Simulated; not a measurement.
input.yaml

```yaml
crystal:
  lattice:
    - [-2.1999784191, 2.1999784191, 1.2011882168]
    - [2.1999784191, -2.1999784191, 1.2011882168]
    - [2.1999784191, 2.1999784191, -1.2011882168]
  atoms:
    - { symbol: Co, position: [0.0, 0.0, 0.0], spin: 1.7 }
    - { symbol: Co, position: [0.75, 0.25, 0.5], spin: -1.7 }
hamiltonian:
  xc: pbe
  pseudopotentials:
    kind: paw
    paw:
      Co: "pseudopotentials/Co.paw"
basis:
  ecutwfc: 420
  fft_grid_basis: typed
kpoints:
  mp_grid: { grid: [15, 15, 10], shift: [0, 0, 0] }
magnetization:
  spin_polarized: true
scf:
  occupations: { method: fermi_dirac, width: 0.05 }
relax:
  max_steps: 60
  f_tol: 0.01
  cell: {}
output:
  write_density: true
  write_potential: true
  elf: true
  volumetric_format: npy
```

and its output:

```
Warning: crystal.symmetry: narrowed to the stabiliser of the k-point mesh — unitary ops 8 → 2; excluded 6 operations that carry a point of the 15×15×10 mesh (shift [0, 0, 0]) off the mesh (the run samples exactly the mesh kpoints.mp_grid names, as under crystal.symmetry.detect: false, and its converged state has the mesh's symmetry, not the crystal's; ε∞, the Born charges and the force constants of a linear response (`dielectric:` by the response, `phonons.method: dfpt`) are averaged over those of the crystal's operations that the state keeps within a tolerance, where `mesh_tensors`, `unaveraged_element` or `gamma_mean_max_change_ev_ang2` stands beside them; a row that `dielectric.field_direction` solves alone is averaged likewise, with nothing beside; a Γ-centred mesh of equal divisions is mapped onto itself by every operation and keeps the whole group, as does a half-shifted one under kpoints.further_shifts: images)
Engine: dft, x86_64-unknown-linux-gnu
Pseudopotentials: kind: paw
Pseudopotential: Co, paw, valence charge 17, recommended cutoff 420 eV (normal) 
Functional definition: PBE
  parameter kappa = 0.804
  parameter beta = 0.06672455060314922
  exchange = pbe_x(kappa = kappa, mu = beta*pi^2/3)
  correlation = pbe_c(beta = beta)
Crystal: 2 atoms, lattice volume = 23.255 Å³
Basis set: ecut = 420 eV, 453 PW (Γ), exchange–correlation on 48×48×48 points (8 copies of the dense FFT grid, shifted against one another)
Bands: 23, of which v1, the nominal top of the filled ones, is band 17 counted from 1 (16 counted from 0)
Symmetry: 2 space group operations
k-points: 608 of 2250 (time reversal used)
Non-local potential: Co, projectors of the file, l = 0: 3, l = 1: 2, l = 2: 3, l = 3: 1
PAW form: soft (Blöchl's): semilocal exchange-correlation on the pseudo side does not see the compensation charge
PAW one-centre angular grid: Co, 590 points (default); XC on 64 Gauss nodes
Initial density: superposition of atomic densities (chi_scale 0.1, normalization cell)
Starting moments: Σ|m| = 3.4 μB on 2 of 2 sites
Initial wavefunctions: pseudopotential atomic-orbital guess
Functional: x = pbe(κ = 0.804, μ = 0.2195149727645171), c = pbe(β = 0.06672455060314922)
SCF iter   1: F=—  HF=-10249.430400 eV  |F-HF|=—  |Δ(HF+E_count)|=         —  Δρ=5.38e-2 (↑5.38e-2 ↓5.38e-2)  dr2=1.39e0  dr2_m=4.76e-2  M=0.000 μB ∫|m|=3.070 μB  β_m=0.30  ethr=3.10e-3  ⟨swp⟩=5.5  Hψ=107206  notcnv=0  defer=18
Mixer restart at iter 1: flushing history
SCF iter   2: F=—  HF=-10249.146737 eV  |F-HF|=—  |Δ(HF+E_count)|=   2.84e-1  Δρ=1.66e-2 (↑1.66e-2 ↓1.66e-2)  dr2=6.34e-2  dr2_m=3.34e-2  M=0.000 μB ∫|m|=3.005 μB  β_m=0.34  ethr=3.10e-3  ⟨swp⟩=2.2  Hψ=45427  notcnv=0  defer=142
SCF iter   3: F=—  HF=-10249.940820 eV  |F-HF|=—  |Δ(HF+E_count)|=         —  Δρ=6.30e-2 (↑6.30e-2 ↓6.30e-2)  dr2=2.16e-2  dr2_m=8.35e-1  M=-0.000 μB ∫|m|=2.209 μB  β_m=0.34  ethr=1.86e-4  ⟨swp⟩=2.9  Hψ=44323  notcnv=0  defer=142
Mixer restart at iter 3: flushing history
SCF iter   4: F=—  HF=-10250.327449 eV  |F-HF|=—  |Δ(HF+E_count)|=   3.87e-1  Δρ=5.38e-2 (↑5.38e-2 ↓5.38e-2)  dr2=1.63e-2  dr2_m=6.10e-1  M=0.000 μB ∫|m|=2.045 μB  β_m=0.37  ethr=6.35e-5  ⟨swp⟩=2.0  Hψ=45985  notcnv=0  defer=142
SCF iter   5: F=—  HF=-10250.779937 eV  |F-HF|=—  |Δ(HF+E_count)|=   4.52e-1  Δρ=2.66e-2 (↑2.65e-2 ↓2.66e-2)  dr2=6.83e-3  dr2_m=1.48e-1  M=-0.001 μB ∫|m|=1.573 μB  β_m=0.62  ethr=4.79e-5  ⟨swp⟩=2.6  Hψ=60366  notcnv=0  defer=142
SCF iter   6: F=—  HF=-10250.776491 eV  |F-HF|=—  |Δ(HF+E_count)|=   3.45e-3  Δρ=1.00e-2 (↑1.00e-2 ↓1.00e-2)  dr2=4.21e-2  dr2_m=4.50e-3  M=0.001 μB ∫|m|=1.085 μB  β_m=0.60  ethr=2.01e-5  ⟨swp⟩=2.7  Hψ=64288  notcnv=0  defer=296
...
SCF iter   1: F=—  HF=-10251.757556 eV  |F-HF|=—  |Δ(HF+E_count)|=         —  Δρ=7.34e-4 (↑7.34e-4 ↓7.07e-4)  dr2=6.67e-7  dr2_m=1.02e-4  M=-3.365 μB ∫|m|=3.619 μB  β_m=0.65  ethr=2.32e-9  ⟨swp⟩=3.7  Hψ=164916  notcnv=0
SCF iter   2: F=—  HF=-10251.757581 eV  |F-HF|=—  |Δ(HF+E_count)|=   2.55e-5  Δρ=2.61e-4 (↑2.61e-4 ↓2.50e-4)  dr2=2.18e-7  dr2_m=1.27e-5  M=-3.365 μB ∫|m|=3.619 μB  β_m=0.65  ethr=1.96e-9  ⟨swp⟩=2.0  Hψ=49118  notcnv=0
SCF iter   3: F=—  HF=-10251.757585 eV  |F-HF|=—  |Δ(HF+E_count)|=   4.14e-6  Δρ=5.14e-5 (↑3.83e-5 ↓5.14e-5)  dr2=8.30e-7  dr2_m=2.22e-8  M=-3.365 μB ∫|m|=3.619 μB  β_m=0.50  ethr=6.40e-10  ⟨swp⟩=3.0  Hψ=63594  notcnv=0
SCF iter   4: F=—  HF=-10251.757585 eV  |F-HF|=—  |Δ(HF+E_count)|=   2.82e-7  Δρ=1.17e-5 (↑1.17e-5 ↓6.34e-6)  dr2=7.54e-9  dr2_m=1.21e-8  M=-3.365 μB ∫|m|=3.619 μB  β_m=0.65  ethr=6.40e-10  ⟨swp⟩=3.3  Hψ=60644  notcnv=0
SCF iter   5: F=—  HF=-10251.757585 eV  |F-HF|=—  |Δ(HF+E_count)|=   8.96e-9  Δρ=3.75e-6 (↑3.75e-6 ↓2.44e-6)  dr2=2.21e-9  dr2_m=8.87e-10  M=-3.365 μB ∫|m|=3.619 μB  β_m=0.66  ethr=2.22e-11  ⟨swp⟩=2.1  Hψ=49493  notcnv=0
SCF iter   6: F=—  HF=-10251.757585 eV  |F-HF|=—  |Δ(HF+E_count)|=   1.47e-9  Δρ=2.78e-6 (↑2.13e-6 ↓2.78e-6)  dr2=2.60e-9  dr2_m=1.79e-10  M=-3.365 μB ∫|m|=3.619 μB  β_m=0.51  ethr=6.50e-12  ⟨swp⟩=3.1  Hψ=56543  notcnv=0
Step cancelled. What follows is not a result of the run: it is the report of the last solve that finished, which converged after 8 SCF iterations.
Magnetization: -3.3649 μB (15.3176 up, 18.6824 down)
Absolute magnetization: 3.6196 μB (∫|ρ↑−ρ↓|, with the PAW one-centre terms)
Spin contamination: 0.0494 ħ² per cell (⟨S²⟩ above its minimum at these occupations)
Per-site moments (μB) at R_I (Å): [(-1.7366435117199794, 0.9502949485078104), (-1.7365942277185467, 0.9502949485078104)]
Free energy (F): -10251.757581 eV
Harris-Foulkes:  -10251.757581 eV  (|F-HF|=1.83e-8)
Internal energy: -10251.732401 eV  (E = F + TS)
E sigma→0 (E₀):  -10251.744991 eV
Entropy (-TS):   -0.025179 eV (-12.590 meV/atom)
Fermi energy:    19.221850 eV
--- Per-component energies (eV) ---
  E_band       = -479.614813
  E_kinetic    = 909.265185
  E_local      = -5663.229913  (includes V_loc(G=0)·N_el)
  E_nonlocal   = 913.914280
  E_hartree    = 2378.734574
  E_xc         = -318.208765
  E_vxc        = -410.655217  (∫ρ·V_xc dr)
  E_paw        = -3035.106008  (= ΣΔE_a)
  E_vpaw       = -986.378129  (= ΣTr[D̂ρ^β])
  E_aug_tail   = -0.000203  (compensation charges beyond the density's cutoff)
  E_ewald      = -5437.101551
  E_smearing   = -0.025179  (= −TS)
  E_closure    = 0.000000  (closes the sum)
  Σ components = -10251.757581   (vs F -10251.757581, Δ=0.00e0)
--- Forces (eV/Å), atoms counted from 1 ---
  atom   1  Co     0.00184860    -0.00184860     0.00000000
  atom   2  Co    -0.00184967     0.00184967    -0.00000000
  max |Σ_I F_I| component: 1.07e-6 eV/Å
--- Stress (GPa, compression-positive) ---
       -0.156979       0.009076       0.017727
        0.009076      -0.156979       0.017727
        0.017724       0.017724      -0.236841
  P = ⅓ Tr σ = -0.1836 GPa (-1.836 kbar)
--- Band table (eV; the first three rows and the last of 1216) ---
  k-point 0 ↑: bands = ["-75.0417", "-74.9370", "-38.6138", "-38.2756", "-38.1556", "-38.1499", "-38.1333", "-38.0878", "9.9113", "14.8582", "17.3976", "17.5101", "17.6959", "18.6565", "18.6889", "19.0267", "19.4192", "19.4874", "19.8412", "20.4090", "27.7193", "37.0999", "42.8079"]
  k-point 1 ↑: bands = ["-75.0390", "-74.9394", "-38.6010", "-38.2738", "-38.1634", "-38.1484", "-38.1289", "-38.1008", "10.0273", "14.8075", "17.3926", "17.4635", "17.7197", "18.6440", "18.6973", "19.0054", "19.3482", "19.5172", "19.5277", "20.4119", "28.3244", "37.2611", "42.3929"]
  k-point 2 ↑: bands = ["-75.0278", "-74.9403", "-38.5602", "-38.2684", "-38.1788", "-38.1441", "-38.1362", "-38.1230", "10.3731", "14.6180", "17.3626", "17.3993", "17.7968", "18.3647", "18.6289", "19.0211", "19.0970", "19.1629", "19.6404", "20.4051", "29.8771", "37.7192", "41.6180"]
  k-point 607 ↓: bands = ["-77.0736", "-77.0736", "-40.5620", "-40.5619", "-40.2760", "-40.2759", "-40.2142", "-40.2142", "13.7403", "13.7403", "15.1952", "15.1952", "17.2504", "17.2504", "18.0367", "18.0367", "18.2923", "18.2923", "19.0585", "19.0585", "25.8851", "25.8851", "37.4055"]
End of that report.
Error: SIGTERM received: cancelled by the caller after 6 completed SCF iterations
```

The run was cut off at its time limit.

Cost: a run of the PBE relaxation behind this (2 atoms in its input) was stopped at its time limit after 30 min of wall time on one thread of Intel Xeon Platinum 8259CL (Skylake/Cascade Lake). Launch command: `dft run input.yaml --threads 1 --pin off --max-ram 3584MiB --backend cpu --events-out ev --progress --plain --runs-dir out`. The host was shared, and the program was a development build.
